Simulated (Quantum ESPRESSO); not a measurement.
# CaO (Lime): modes at Γ and the response to a field, part 2 of 4

Aim: the zone-centre modes of CaO (Lime).

Quantum ESPRESSO 7.5; DFT LDA, scalar-relativistic, plane waves, PseudoDojo norm-conserving pseudopotentials.

So far. Step 2 (A first look): A gap of 3.5 eV opens on this mesh, so the crystal is taken as an insulator; the start stands at -7.6 GPa. Step 4 (Self-consistent run for the response): The cell stands at -0.001 GPa, close enough for phonons.

## Step 5: Linear response at Γ

At q = 0 one unit cell holds all displacements; symmetry groups them into irreducible representations that are solved one by one. The response to a field gives ε∞ and the Born charges, which polar modes need.

The input, ph.in:

```
phonons
 &inputph
    prefix='x',
    outdir='./tmp',
    fildyn='g.dyn',
    tr2_ph=1.0d-18,
    epsil=.true.,
 /
0.000000000000 0.000000000000 0.000000000000
```

The run is started by

```bash
$ OMP_NUM_THREADS=1 mpirun -n 4 ph.x -nk 4 -in ph.in > ph.out
```

The log of the run:

```text
[banners, grids, parts of the stress and lines that vanish by symmetry left out]
[banner, memory and clock lines left out]
Program PHONON v.7.5

     ./tmp/x.save/

     IMPORTANT: XC functional enforced from input :
     Exchange-correlation= PW
                           (   1   4   0   0   0   0   0)
     Any further DFT definition will be discarded
     Please, verify this is what you really want

     G-vector sticks info

     Reading collected, re-writing distributed wavefunctions in ./tmp/

     Number and degeneracy of irreps per q-point
       N         xq(1)         xq(2)         xq(3)   N irreps
       1   0.000000000   0.000000000   0.000000000       2
        3   3

     Calculation of q =    0.0000000   0.0000000   0.0000000

     phonons

     bravais-lattice index     =            2
     lattice parameter (alat)  =       8.8895  a.u.
     unit-cell volume          =     175.6198 (a.u.)^3
     number of atoms/cell      =            2
     number of atomic types    =            2
     kinetic-energy cut-off    =      92.0000  Ry
     charge density cut-off    =     368.0000  Ry
     convergence threshold     =      1.0E-18
     beta                      =       0.7000
     number of iterations used =            4
     Exchange-correlation= PW
                           (   1   4   0   0   0   0   0)

     celldm(1)=    8.88951  celldm(2)=    0.00000  celldm(3)=    0.00000
     celldm(4)=    0.00000  celldm(5)=    0.00000  celldm(6)=    0.00000

     crystal axes: (cart. coord. in units of alat)
               a(1) = ( -0.5000  0.0000  0.5000 )
               a(2) = (  0.0000  0.5000  0.5000 )
               a(3) = ( -0.5000  0.5000  0.0000 )

     reciprocal axes: (cart. coord. in units 2 pi/alat)
               b(1) = ( -1.0000 -1.0000  1.0000 )
               b(2) = (  1.0000  1.0000  1.0000 )
               b(3) = ( -1.0000  1.0000 -1.0000 )

     Atoms inside the unit cell:

     Cartesian axes

     site n.  atom      mass           positions (alat units)
        1  Ca     40.0780   tau(    1) = (    0.00000    0.00000    0.00000  )
        2  O      15.9990   tau(    2) = (   -0.50000    0.50000    0.50000  )

     Computing dynamical matrix for
                    q = (   0.0000000   0.0000000   0.0000000 )

     49 Sym.Ops. (with q -> -q+G )

     G cutoff =  736.6205  (  20875 G-vectors)     FFT grid: ( 40, 40, 40)
     number of k points=    29
                       cart. coord. in units 2pi/alat
        k(    1) = (   0.0000000   0.0000000   0.0000000), wk =   0.0039062
        k(    2) = (  -0.1250000   0.1250000  -0.1250000), wk =   0.0312500
        k(    3) = (  -0.2500000   0.2500000  -0.2500000), wk =   0.0312500
        [... further k-points left out ...]

     PseudoPot. # 1 for Ca read from file:
     ./pseudo/Ca.upf
     Pseudo is Norm-conserving + core correction, Zval = 10.0
     Using radial grid of 1724 points,  6 beta functions with:
                l(1) =   0
                l(2) =   0
                l(3) =   1
                l(4) =   1
                l(5) =   2
                l(6) =   2

     PseudoPot. # 2 for O  read from file:
     ./pseudo/O.upf
     Pseudo is Norm-conserving + core correction, Zval =  6.0
     Using radial grid of  926 points,  5 beta functions with:
                l(1) =   0
                l(2) =   0
                l(3) =   1
                l(4) =   1
                l(5) =   2

     Mode symmetry, O_h (m-3m)  point group:

     Electric field:
     Dielectric constant
     Born effective charges as d Force / d E

     Atomic displacements:
     There are    2 irreducible representations

     Representation     1      3 modes -  To be done

     Representation     2      3 modes -  To be done

     Alpha used in Ewald sum =   2.8000

     Electric Fields Calculation

      iter #   1   av.it.:   6.6
      thresh= 1.000E-02 alpha_mix =  0.700 |ddv_scf|^2 =  1.832E-08

      iter #   2   av.it.:  12.9
      thresh= 1.354E-05 alpha_mix =  0.700 |ddv_scf|^2 =  1.982E-09

      iter #   3   av.it.:  12.6
      thresh= 4.452E-06 alpha_mix =  0.700 |ddv_scf|^2 =  5.459E-11

      iter #   4   av.it.:  12.6
      thresh= 7.389E-07 alpha_mix =  0.700 |ddv_scf|^2 =  1.217E-12

      iter #   5   av.it.:  12.3
      thresh= 1.103E-07 alpha_mix =  0.700 |ddv_scf|^2 =  3.269E-14

      iter #   6   av.it.:  12.3
      thresh= 1.808E-08 alpha_mix =  0.700 |ddv_scf|^2 =  1.190E-16

      iter #   7   av.it.:  12.3
      thresh= 1.091E-09 alpha_mix =  0.700 |ddv_scf|^2 =  6.624E-18

      iter #   8   av.it.:  12.4
      thresh= 2.574E-10 alpha_mix =  0.700 |ddv_scf|^2 =  1.261E-20

     End of electric fields calculation

          Dielectric constant in cartesian axis

          (       3.869324157       0.000000000      -0.000000000 )
          (       0.000000000       3.869324157       0.000000000 )
          (      -0.000000000       0.000000000       3.869324157 )

          Effective charges (d Force / dE) in cartesian axis without acoustic sum rule applied (asr)

           atom    1  Ca    Mean Z*:        2.37861
      Ex  (        2.37861        0.00000       -0.00000 )
      Ey  (        0.00000        2.37861        0.00000 )
      Ez  (       -0.00000        0.00000        2.37861 )
           atom    2  O     Mean Z*:       -2.37846
      Ex  (       -2.37846        0.00000        0.00000 )
      Ey  (        0.00000       -2.37846       -0.00000 )
      Ez  (        0.00000       -0.00000       -2.37846 )

          Effective charges Sum: Mean:        0.00015
              0.00015        0.00000        0.00000
              0.00000        0.00015       -0.00000
             -0.00000       -0.00000        0.00015

          Effective charges (d Force / dE) in cartesian axis with asr applied:
           atom    1  Ca    Mean Z*:        2.37854
      E*x (        2.37854        0.00000       -0.00000 )
      E*y (        0.00000        2.37854        0.00000 )
      E*z (       -0.00000        0.00000        2.37854 )
           atom    2  O     Mean Z*:       -2.37854
      E*x (       -2.37854       -0.00000        0.00000 )
      E*y (       -0.00000       -2.37854       -0.00000 )
      E*z (        0.00000       -0.00000       -2.37854 )

     Representation #   1 modes #   1   2   3

     Self-consistent Calculation

      iter #   1   av.it.:   7.5
      thresh= 1.000E-02 alpha_mix =  0.700 |ddv_scf|^2 =  7.594E-07

      iter #   2   av.it.:  12.7
      thresh= 8.714E-05 alpha_mix =  0.700 |ddv_scf|^2 =  1.600E-08

      iter #   3   av.it.:  13.0
      thresh= 1.265E-05 alpha_mix =  0.700 |ddv_scf|^2 =  6.824E-10

      iter #   4   av.it.:  12.9
      thresh= 2.612E-06 alpha_mix =  0.700 |ddv_scf|^2 =  1.331E-11

      iter #   5   av.it.:  13.0
      thresh= 3.649E-07 alpha_mix =  0.700 |ddv_scf|^2 =  2.090E-13

      iter #   6   av.it.:  12.7
      thresh= 4.572E-08 alpha_mix =  0.700 |ddv_scf|^2 =  5.239E-16

[...]
End of self-consistent calculation

     Convergence has been achieved

     Representation #   2 modes #   4   5   6

     Self-consistent Calculation

[...]
iter #   2   av.it.:  12.9
      thresh= 1.185E-04 alpha_mix =  0.700 |ddv_scf|^2 =  1.713E-07

      iter #   3   av.it.:  12.7
      thresh= 4.138E-05 alpha_mix =  0.700 |ddv_scf|^2 =  1.428E-09

      iter #   4   av.it.:  12.4
      thresh= 3.779E-06 alpha_mix =  0.700 |ddv_scf|^2 =  4.000E-12

      iter #   5   av.it.:  12.7
      thresh= 2.000E-07 alpha_mix =  0.700 |ddv_scf|^2 =  2.095E-14

      iter #   6   av.it.:  12.6
      thresh= 1.447E-08 alpha_mix =  0.700 |ddv_scf|^2 =  1.792E-16

      iter #   7   av.it.:  13.2
      thresh= 1.339E-09 alpha_mix =  0.700 |ddv_scf|^2 =  1.200E-18

      iter #   8   av.it.:  12.8
      thresh= 1.096E-10 alpha_mix =  0.700 |ddv_scf|^2 =  5.411E-20

     End of self-consistent calculation

     Convergence has been achieved

     Number of q in the star =    1
     List of q in the star:
          1   0.000000000   0.000000000   0.000000000

          Dielectric constant in cartesian axis

          (       3.869324157       0.000000000      -0.000000000 )
          (       0.000000000       3.869324157       0.000000000 )
          (      -0.000000000       0.000000000       3.869324157 )

          Effective charges (d Force / dE) in cartesian axis without acoustic sum rule applied (asr)

           atom    1  Ca    Mean Z*:        2.37861
      Ex  (        2.37861        0.00000       -0.00000 )
      Ey  (        0.00000        2.37861        0.00000 )
      Ez  (       -0.00000        0.00000        2.37861 )
           atom    2  O     Mean Z*:       -2.37846
      Ex  (       -2.37846        0.00000        0.00000 )
      Ey  (        0.00000       -2.37846       -0.00000 )
      Ez  (        0.00000       -0.00000       -2.37846 )

          Effective charges Sum: Mean:        0.00015
              0.00015        0.00000        0.00000
              0.00000        0.00015       -0.00000
             -0.00000       -0.00000        0.00015

          Effective charges (d Force / dE) in cartesian axis with asr applied:
           atom    1  Ca    Mean Z*:        2.37854
      E*x (        2.37854        0.00000       -0.00000 )
      E*y (        0.00000        2.37854        0.00000 )
      E*z (       -0.00000        0.00000        2.37854 )
           atom    2  O     Mean Z*:       -2.37854
      E*x (       -2.37854       -0.00000        0.00000 )
      E*y (       -0.00000       -2.37854       -0.00000 )
      E*z (        0.00000       -0.00000       -2.37854 )

     Diagonalizing the dynamical matrix

     q = (    0.000000000   0.000000000   0.000000000 )

 **************************************************************************
     freq (    1) =      -0.022759 [THz] =      -0.759154 [cm-1]
     freq (    2) =      -0.022759 [THz] =      -0.759154 [cm-1]
     freq (    3) =      -0.022759 [THz] =      -0.759154 [cm-1]
     freq (    4) =       8.720229 [THz] =     290.875522 [cm-1]
     freq (    5) =       8.720229 [THz] =     290.875522 [cm-1]
     freq (    6) =       8.720229 [THz] =     290.875522 [cm-1]
 **************************************************************************

     Mode symmetry, O_h (m-3m)  point group:

     freq (   1-   3) =         -0.8  [cm-1]   --> T_1u G_15  G_4- I
     freq (   4-   6) =        290.9  [cm-1]   --> T_1u G_15  G_4- I
```

The job ended after 83 s (4 MPI ranks of Arm Neoverse V1, shared host; 5.5 min of CPU time).

This step gave:

```
miss of the charge sum rule                                       : 1.50e-4 e
largest acoustic frequency at the zone centre before the sum rule : -0.76 cm⁻¹
highest optical zone-centre mode (no LO-TO term)                  : 290.9 cm⁻¹
lowest optical zone-centre mode                                   : 290.9 cm⁻¹
mean high-frequency dielectric constant                           : 3.869
largest Born charge in size (third of the trace)                  : 2.379 e
```

Born charge (rows field, columns displacement), before the sum rule (e), principal values of the symmetric part by kind of site:

```csv
atom,atoms with these values,low,middle,high,mean
Ca1,1,2.38,2.38,2.38,2.38
O2,1,-2.38,-2.38,-2.38,-2.38
```

In full for Ca1:

```
2.38 0.00 0.00
0.00 2.38 0.00
0.00 0.00 2.38
```

High-frequency dielectric tensor:

```
3.87 0.00 0.00
0.00 3.87 0.00
0.00 0.00 3.87
```

The acoustic modes at Γ come out as far as 0.8 cm⁻¹ from zero, where they should vanish, a small numerical error; the Born charges miss their sum rule by 1.5e-4 e, which is good.

## Step 6: Zone-centre analysis

A rigid shift of the crystal must cost nothing, but grids and finite bases break this; the acoustic sum rule is imposed before the matrix is diagonalised again. With Born charges the intensities follow, and the static dielectric tensor.

The input, dynmat.in:

```
 &input
    fildyn='g.dyn',
    asr='simple',
    fileig='dynmat.eig',
    lperm=.true.,
 /
```

The run is started by

```bash
$ dynmat.x -in dynmat.in > dynmat.out
```

The log of the run:

```text
[banner, memory and clock lines left out]
Program DYNMAT v.7.5

     Reading Dynamical Matrix from file g.dyn
     ...Force constants read
     ...epsilon and Z* read
     A direction for q was not specified:TO-LO splitting will be absent

     Polarizability (A^3 units)
     multiply by 0.511132 for Clausius-Mossotti correction
         5.942193    0.000000   -0.000000
         0.000000    5.942193    0.000000
        -0.000000    0.000000    5.942193

     IR activities are in (D/A)^2/amu units

# mode   [cm-1]    [THz]      IR
    1     -0.00   -0.0000    0.0000
    2     -0.00   -0.0000    0.0000
    3     -0.00   -0.0000    0.0000
    4    290.88    8.7204   11.4150
    5    290.88    8.7204   11.4150
    6    290.88    8.7204   11.4150

Electronic dielectric permittivity tensor (relative, adimensional)
         3.869324    0.000000   -0.000000
         0.000000    3.869324    0.000000
        -0.000000    0.000000    3.869324

 ... with zone-center polar mode contributions
        14.925870    0.000000    0.000000
         0.000000   14.925870    0.000000
         0.000000    0.000000   14.925870
```

Run time: 0.47 s. Hardware: 1 thread.

Numbers from this step:

```yaml
mean_static_dielectric_constant: 14.93
```

Unit eigenvectors of the mass-weighted matrix after the sum rule; no LO-TO term. Modes at Γ, with each element's share of the kinetic energy:

```csv
mode,frequency (cm⁻¹),symmetry,Ca %,O %
1,0.0,acoustic,71,29
2,0.0,acoustic,71,29
3,0.0,acoustic,71,29
4,290.9,T1u,29,71
5,290.9,T1u,29,71
6,290.9,T1u,29,71
```

Displacements in mode 5 (290.9 cm⁻¹), the largest set to 1:
```
Ca1  0.00  0.00 -0.40
O2   0.00  0.00  1.00
```

Degenerate modes summed, no LO-TO term. Infrared lines, with heights relative to the strongest:

```csv
position (cm⁻¹),lines merged,label,"IR intensity, relative"
291,3,T1u,100
```

Static dielectric tensor (ions relaxed, fixed cell):

```
14.93  0.00  0.00
 0.00 14.93  0.00
 0.00  0.00 14.93
```

The rule moves no optical mode by more than 0.1 cm⁻¹.

## Step 7: Modes along a direction of q (1 0 0)

A longitudinal polar mode sets up a macroscopic field that stiffens it; the term hangs on the direction from which q goes to zero.

The input, dynmat.in:

```
 &input
    fildyn='g.dyn',
    asr='simple',
    fileig='dynmat.eig',
    q(1)=1.0,
    q(2)=0.0,
    q(3)=0.0,
 /
```

The run is started by

```bash
$ dynmat.x -in dynmat.in > dynmat.out
```

The log of the run:

```text
[banner, memory and clock lines left out]
Program DYNMAT v.7.5

     Reading Dynamical Matrix from file g.dyn
     ...Force constants read
     ...epsilon and Z* read

     Polarizability (A^3 units)
     multiply by 0.511132 for Clausius-Mossotti correction
         5.942193    0.000000   -0.000000
         0.000000    5.942193    0.000000
        -0.000000    0.000000    5.942193

     IR activities are in (D/A)^2/amu units

# mode   [cm-1]    [THz]      IR
    1     -0.00   -0.0000    0.0000
    2     -0.00   -0.0000    0.0000
    3     -0.00   -0.0000    0.0000
    4    290.88    8.7204   11.4150
    5    290.88    8.7204   11.4150
    6    571.31   17.1273   11.4150
```

The job ended after 0.47 s (1 thread).

This step gave:

```
highest mode moved by the LO-TO term : 571.3 cm⁻¹
```

Zone-centre frequencies as printed; negative means imaginary. Modes:

```csv
mode,frequency (cm⁻¹)
1,0
2,0
3,0
4,290.9
5,290.9
6,571.3
```

The field moves one mode, from 291 to 571 cm⁻¹; the others stay.

## Step 8: Self-consistent run for the response, volume × 0.94

Bonds stiffen under compression, so frequencies follow the volume; the atoms are not relaxed anew.

The input, scf.in:

```
 &control
    calculation='scf',
    prefix='x',
    outdir='./tmp',
    pseudo_dir='./pseudo',
    tprnfor=.true.,
    tstress=.true.,
 /
 &system
    ibrav=2,
    celldm(1)=8.7080413,
    nat=2,
    ntyp=2,
    ecutwfc=92.0,
    occupations='fixed',
    nbnd=10,
 /
 &electrons
    conv_thr=1.0d-12,
    mixing_beta=0.7,
    electron_maxstep=100,
 /
ATOMIC_SPECIES
 Ca     40.0780  Ca.upf
 O      15.9990  O.upf
ATOMIC_POSITIONS crystal
 Ca     0.000000000   0.000000000   0.000000000
 O      0.500000000   0.500000000   0.500000000
K_POINTS automatic
 8 8 8 0 0 0
```

The run is started by

```bash
$ OMP_NUM_THREADS=1 mpirun -n 4 pw.x -nk 4 -in scf.in > scf.out
```

The log of the run:

```text
[banners, grids, parts of the stress and lines that vanish by symmetry left out]
[banner, memory and clock lines left out]
Program PWSCF v.7.5

[...]
kinetic-energy cutoff     =      92.0000  Ry
     charge density cutoff     =     368.0000  Ry
     scf convergence threshold =      1.0E-12
[...]
Exchange-correlation= SLA  PW   NOGX NOGC
                           (   1   4   0   0   0   0   0)
[...]
48 Sym. Ops., with inversion, found
[...]
number of k points=    29
[...]
c_bands:  1 eigenvalues not converged
[...]
End of self-consistent calculation
[...]
highest occupied, lowest unoccupied level (ev):     8.8897   12.2878
!    total energy              =    -110.66420091 Ry
[...]
convergence has been achieved in  14 iterations
[...]
atom    1 type  1   force =    -0.00000000   -0.00000000    0.00000000
     atom    2 type  2   force =     0.00000000    0.00000000    0.00000000
     Total force =     0.000000     Total SCF correction =     0.000000
[...]
total   stress  (Ry/bohr**3)                   (kbar)     P=       91.51
[...]
XML data file, charge density, pseudopotentials, collected wavefunctions
```

Run time: 6.1 s. Hardware: 4 MPI ranks; 24 s of CPU time.

This step gave:

```
volume per atom   : 12.23 Å³
pressure          : 9.151 GPa
gap on the k-mesh : 3.398 eV
```

[end of part 2 of 4]

[Host names and launcher messages were left out of these logs when they were recorded.]

[Logs are printed without paths, hosts, clocks, repeated set-up lines and the standing remarks that a program may print on its own settings, such as how far it seeks lower states.]

[Hosts, paths, dates, database ids (printed as entryN), source tags and the programs' standing remarks are cut or masked in the printed files.]
